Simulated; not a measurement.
# Mo2Se4 sheet: relaxing the atoms and single point, part 2 of 2

The task, for Mo2Se4 sheet: 6 runs in a chain (relaxing the atoms and single point).

DFT PBE+D3(BJ), scalar-relativistic, plane waves, PAW, and further levels as typed in the inputs.

**5. Single point: PBE with spin-orbit coupling**

It takes the final geometry of step 4.

File input.yaml:

```yaml
crystal:
  lattice:
    - [3.3229002458, 0.0, 0.0]
    - [-1.6614501229, 2.8777160271, 0.0]
    - [0.0, 0.0, 25.8]
  atoms:
    - { symbol: Se, position: [0.6666666667, 0.3333333333, 0.3126500197] }
    - { symbol: Mo, position: [0.3333333333, 0.6666666667, 0.3769880121] }
    - { symbol: Se, position: [0.6666666667, 0.3333333333, 0.441308195] }
    - { symbol: Se, position: [0.3333333333, 0.6666666667, 0.5586918011] }
    - { symbol: Mo, position: [0.6666666667, 0.3333333333, 0.6230119845] }
    - { symbol: Se, position: [0.3333333333, 0.6666666667, 0.6873499876] }
scf:
  occupations: { method: fixed }
  n_extra_bands: 6
output:
  write_density: true
  write_potential: true
  elf: true
  volumetric_format: npy
kpoints:
  mp_grid: { grid: [12, 12, 1] }
efield:
  axis: 3
  dipole_correction: true
hamiltonian:
  xc: pbe
  pseudopotentials: { kind: paw_fr }
magnetization:
  noncollinear: true
  spin_orbit: true
```

On the command line:

```sh
dft run input.yaml --threads 2 --pin off --max-ram 6144MiB --backend cpu --events-out ev --progress --plain --runs-dir out
```

The program printed, cut to the lines that bear on the results:

```text
[...]
WARN: The output density's exchange-correlation potential varies sharply where the density is thin. Do not read a vacuum level from v_tot or v_xc, or from such a field of the output density. On a cell that repeats whose density bears no net charge and no dipole along the vacuum's axis use [...]
SCF converged after 13 iterations
Stability not checked: this state was not tested for a lower state beside it, because the mixer in use, unlike msr1, does not test its closes by its own steps (another_mixer; see scf.mixing.algorithm and scf.lower_state_search)
Magnetization: |M| = 0.0000 μB,  M = (+0.0000, +0.0000, +0.0000) μB
Absolute magnetization: 0.0000 μB (∫|m|)
  site 0: m = (+0.0000, +0.0000, +0.0000) μB, |m| = 0.0000 μB  (R = 1.05 Å)
  site 1: m = (+0.0000, +0.0000, +0.0000) μB, |m| = 0.0000 μB  (R = 1.05 Å)
  site 2: m = (+0.0000, +0.0000, +0.0000) μB, |m| = 0.0000 μB  (R = 1.05 Å)
  site 3: m = (+0.0000, +0.0000, +0.0000) μB, |m| = 0.0000 μB  (R = 1.05 Å)
  site 4: m = (+0.0000, +0.0000, +0.0000) μB, |m| = 0.0000 μB  (R = 1.05 Å)
  site 5: m = (+0.0000, +0.0000, +0.0000) μB, |m| = 0.0000 μB  (R = 1.05 Å)
Free energy (F): -31795.392163 eV
[...]
E sigma→0 (E₀):  -31795.392163 eV
Fermi energy:    3.566853 eV
Dipole field:    D = 0.000001 V/Å  (p = 0.000001 e·Å, saw-weighted, corrected)
Work function:   Φ+ = 4.9668 eV   Φ− = 4.9668 eV
Levels:          The Fermi level and band energies are counted from a zero that moves with the ramp; work functions are not
[...]
--- Band table (eV; the first three rows and the last of 19) ---
[...]
```

Wall time 1.9 min (2 threads of Intel Xeon Platinum 8259CL at 2.50GHz (Skylake/Cascade Lake), shared host); peak memory 2 GiB.

Density in a lattice plane of the grid's cell (edges 3.32 and 25.80 Å, at 0.333 of the third edge), which holds Se and Mo.

Ten even steps from ' ' (0.00 e/Å³) to '@' (24.84 e/Å³):
```
            
            
            
            
            
            
        ..  
        ..  
            
            
      ..@@..
            
            
      ..**..
            
            
            
            
            
            
```
Columns run along the first of these edges and rows up along the second, over one cell in 6 and 20 even steps from the bottom left corner. Atoms in the plane (fractional): Se at (0.67, 0.31), Se at (0.67, 0.44), Mo at (0.67, 0.62).

ELF in the same plane.

Values, 12 rows by 6 columns:
```
0.00 0.00 0.00 0.00 0.00 0.00
0.00 0.00 0.00 0.00 0.00 0.00
0.19 0.38 0.21 0.03 0.01 0.02
0.60 0.66 0.58 0.26 0.20 0.25
0.54 0.63 0.53 0.25 0.29 0.23
0.06 0.08 0.06 0.22 0.41 0.22
0.54 0.16 0.53 0.73 0.61 0.73
0.60 0.18 0.59 0.73 0.55 0.74
0.20 0.01 0.21 0.69 0.80 0.69
0.00 0.00 0.00 0.00 0.00 0.00
0.00 0.00 0.00 0.00 0.00 0.00
0.00 0.00 0.00 0.00 0.00 0.00
```
Columns run along the first of these edges and rows up along the second, over one cell in 6 and 12 even steps from the bottom left corner. Atoms in the plane (fractional): Se at (0.67, 0.31), Se at (0.67, 0.44), Mo at (0.67, 0.62).

Both are smooth fields of the valence electrons: close to the nuclei they are not physical.

Outside the cores ELF peaks at 0.89 beside Se, off the lines to its neighbours, 0.9 Å from Se; 0.79 on the Se–Mo line, 0.9 Å from Se.

**6. Relaxing the atoms: PBE+D3(BJ), no spin**

File input.yaml:

```yaml
crystal:
  lattice:
    - [3.3558, 0.0, 0.0]
    - [-1.6779, 2.90620848, 0.0]
    - [0.0, 0.0, 25.8]
  atoms:
    - { symbol: Se, position: [0.666667, 0.333333, 0.311854] }
    - { symbol: Mo, position: [0.333333, 0.666667, 0.376636] }
    - { symbol: Se, position: [0.666667, 0.333333, 0.441405] }
    - { symbol: Se, position: [0.333333, 0.666667, 0.558595] }
    - { symbol: Mo, position: [0.666667, 0.333333, 0.623364] }
    - { symbol: Se, position: [0.333333, 0.666667, 0.688146] }
scf:
  occupations: { method: fixed }
  n_extra_bands: 6
output:
  forces: true
  stress: false
kpoints:
  mp_grid: { grid: [12, 12, 1] }
efield:
  axis: 3
  dipole_correction: true
hamiltonian:
  xc: pbe
  dispersion: d3bj
relax:
  f_tol: 0.005
  max_steps: 120
```

On the command line:

```sh
dft run input.yaml --threads 2 --pin off --max-ram 6144MiB --backend cpu --events-out ev --progress --plain --runs-dir out
```

The program printed, cut to the lines that bear on the results:

```text
Warning: the atoms were moved onto the symmetric positions of the space group found under crystal.symmetry.tolerance 1.0e-5 (fractional; no operation is sought that the atoms, as they stand in a round, miss by more than twice it, and no atom is moved by as much as it), and the run uses [...]
Warning: RAYON_NUM_THREADS=2 ignored (pool sized by the plan → 2); use --threads N
scf.n_extra_bands = 6 over 46 filled bands (N_el = 92.0): the run solves 52 bands
[...]
Pseudopotentials: kind: paw
Pseudopotential: Se, paw, valence charge 16, recommended cutoff 420 eV (normal), Se.paw
Pseudopotential: Mo, paw, valence charge 14, recommended cutoff 420 eV (normal), Mo.paw
Functional definition: PBE
[...]
Crystal: 6 atoms, lattice volume = 251.618 Å³
Basis set: ecut = 420 eV, 4995 PW (Γ), exchange–correlation on 48×48×360 points (8 copies of the dense FFT grid, shifted against one another)
Bands: 52, of which v1, the nominal top of the filled ones, is band 46 counted from 1 (45 counted from 0)
Symmetry: 6 space group operations
[...]
--- Forces (eV/Å), atoms counted from 1 ---
  atom   1  Se     0.00000000    -0.00000000     0.00124338
  atom   2  Mo    -0.00000000     0.00000000     0.00056998
  atom   3  Se     0.00000000    -0.00000000     0.00114552
  atom   4  Se     0.00000000     0.00000000    -0.00114599
  atom   5  Mo     0.00000000     0.00000000    -0.00056919
  atom   6  Se     0.00000000     0.00000000    -0.00124289
[...]
--- Band table (eV; the first three rows and the last of 19) ---
[...]
--- Relaxed structure (5 steps of the walk, 3 accepted, 0 SCFs on fresh bases) ---
  F+E_penalty+E_count = -31794.74945758 eV   max|allowed force component| = 1.243e-3 eV/Å
  atoms:
    - { symbol: Se, position: [0.6666666666666666, 0.3333333333333333, 0.3135028006029554] }
    - { symbol: Mo, position: [0.3333333333333333, 0.6666666666666666, 0.377412650576131] }
    - { symbol: Se, position: [0.6666666666666666, 0.3333333333333333, 0.44130373034131803] }
    - { symbol: Se, position: [0.3333333333333333, 0.6666666666666666, 0.5586962675831817] }
    - { symbol: Mo, position: [0.6666666666666666, 0.3333333333333333, 0.6225873506095846] }
    - { symbol: Se, position: [0.3333333333333333, 0.6666666666666666, 0.6864972002868299] }
```

Run time: 45 s. Hardware: 2 threads of Intel Xeon Platinum 8259CL at 2.50GHz (Skylake/Cascade Lake), shared host; peak memory 0.62 GiB.

Relaxation path:

| step | E - E(step 1) (eV/cell) | largest force component (eV/Å) |
| --- | --- | --- |
| 1 | 0.0000 | 0.3562 |
| 2 | 0.0166 | 0.5448 |
| 3 | -0.0161 | 0.0064 |
| 4 | -0.0152 | 0.0268 |
| 5 | -0.0163 | 0.0012 |

Step 1 is the start. Steps 2, 4 were tried and not accepted.

**7. Single point: PBE with spin-orbit coupling**

It takes the final geometry of step 6.

File input.yaml:

```yaml
crystal:
  lattice:
    - [3.3558002482, 0.0, 0.0]
    - [-1.6779001241, 2.906208265, 0.0]
    - [0.0, 0.0, 25.8]
  atoms:
    - { symbol: Se, position: [0.6666666667, 0.3333333333, 0.3135028006] }
    - { symbol: Mo, position: [0.3333333333, 0.6666666667, 0.3774126506] }
    - { symbol: Se, position: [0.6666666667, 0.3333333333, 0.4413037303] }
    - { symbol: Se, position: [0.3333333333, 0.6666666667, 0.5586962676] }
    - { symbol: Mo, position: [0.6666666667, 0.3333333333, 0.6225873506] }
    - { symbol: Se, position: [0.3333333333, 0.6666666667, 0.6864972003] }
scf:
  occupations: { method: fixed }
  n_extra_bands: 6
output: {}
kpoints:
  mp_grid: { grid: [12, 12, 1] }
efield:
  axis: 3
  dipole_correction: true
hamiltonian:
  xc: pbe
  pseudopotentials: { kind: paw_fr }
magnetization:
  noncollinear: true
  spin_orbit: true
```

On the command line:

```sh
dft run input.yaml --threads 2 --pin off --max-ram 6144MiB --backend cpu --events-out ev --progress --plain --runs-dir out
```

The program printed, cut to the lines that bear on the results:

```text
Warning: RAYON_NUM_THREADS=2 ignored (pool sized by the plan → 2); use --threads N
scf.n_extra_bands = 6 over 92 filled bands (N_el = 92.0): the run solves 98 bands
[...]
Pseudopotentials: kind: paw_fr
Pseudopotential: Se, paw_fr, valence charge 16, recommended cutoff 420 eV (normal), Se.paw#standard-fr
Pseudopotential: Mo, paw_fr, valence charge 14, recommended cutoff 420 eV (normal), Mo.paw#standard-fr
Functional definition: PBE
[...]
non-collinear run that drives no moment, with spin-orbit: no starting moment large enough to seed its density (crystal.atoms[].spin), no starting occupations that ask for one, no magnetisation constraint and no magnetic field, so the semilocal B_xc is pinned to zero
Crystal: 6 atoms, lattice volume = 251.618 Å³
Basis set: ecut = 420 eV, 4995 PW (Γ)
Bands: 98, of which v1, the nominal top of the filled ones, is band 92 counted from 1 (91 counted from 0)
[...]
Magnetization: |M| = 0.0000 μB,  M = (+0.0000, +0.0000, +0.0000) μB
Absolute magnetization: 0.0000 μB (∫|m|)
  site 0: m = (+0.0000, +0.0000, +0.0000) μB, |m| = 0.0000 μB  (R = 1.05 Å)
  site 1: m = (+0.0000, +0.0000, +0.0000) μB, |m| = 0.0000 μB  (R = 1.05 Å)
  site 2: m = (+0.0000, +0.0000, +0.0000) μB, |m| = 0.0000 μB  (R = 1.05 Å)
  site 3: m = (+0.0000, +0.0000, +0.0000) μB, |m| = 0.0000 μB  (R = 1.05 Å)
  site 4: m = (+0.0000, +0.0000, +0.0000) μB, |m| = 0.0000 μB  (R = 1.05 Å)
  site 5: m = (+0.0000, +0.0000, +0.0000) μB, |m| = 0.0000 μB  (R = 1.05 Å)
Free energy (F): -31795.376772 eV
[...]
E sigma→0 (E₀):  -31795.376772 eV
Fermi energy:    3.454038 eV
Dipole field:    D = -0.000000 V/Å  (p = -0.000001 e·Å, saw-weighted, corrected)
Work function:   Φ+ = 4.9313 eV   Φ− = 4.9313 eV
Levels:          The Fermi level and band energies are counted from a zero that moves with the ramp; work functions are not
[...]
--- Band table (eV; the first three rows and the last of 19) ---
[...]
```

Run time: 99 s. Hardware: 2 threads of Intel Xeon Platinum 8259CL at 2.50GHz (Skylake/Cascade Lake), shared host; peak memory 1.8 GiB.

**8. The runs side by side**

What follows sums up all 2 parts.

```
step                         level  energy above the lowest (eV)  gap on the mesh (eV)     time
   2                    PBE+D3(BJ)                         0.000                  1.16     52 s
   3  PBE with spin-orbit coupling                         0.063                  1.15  1.7 min
   4                    PBE+D3(BJ)                         0.020                  1.06     42 s
   5  PBE with spin-orbit coupling                         0.000                  1.05  1.9 min
   6                    PBE+D3(BJ)                         0.076                  0.88     45 s
   7  PBE with spin-orbit coupling                         0.015                  0.87     99 s
```

Energies compare only among runs of one formula, size, charge, level and basis; each such set counts from its lowest member.

In words: The rows set the runs side by side; convergence of the settings was not tested in this session.

The gaps are Kohn-Sham values of a semilocal functional, not quasiparticle or optical gaps. Such gaps usually fall short of the measured ones.
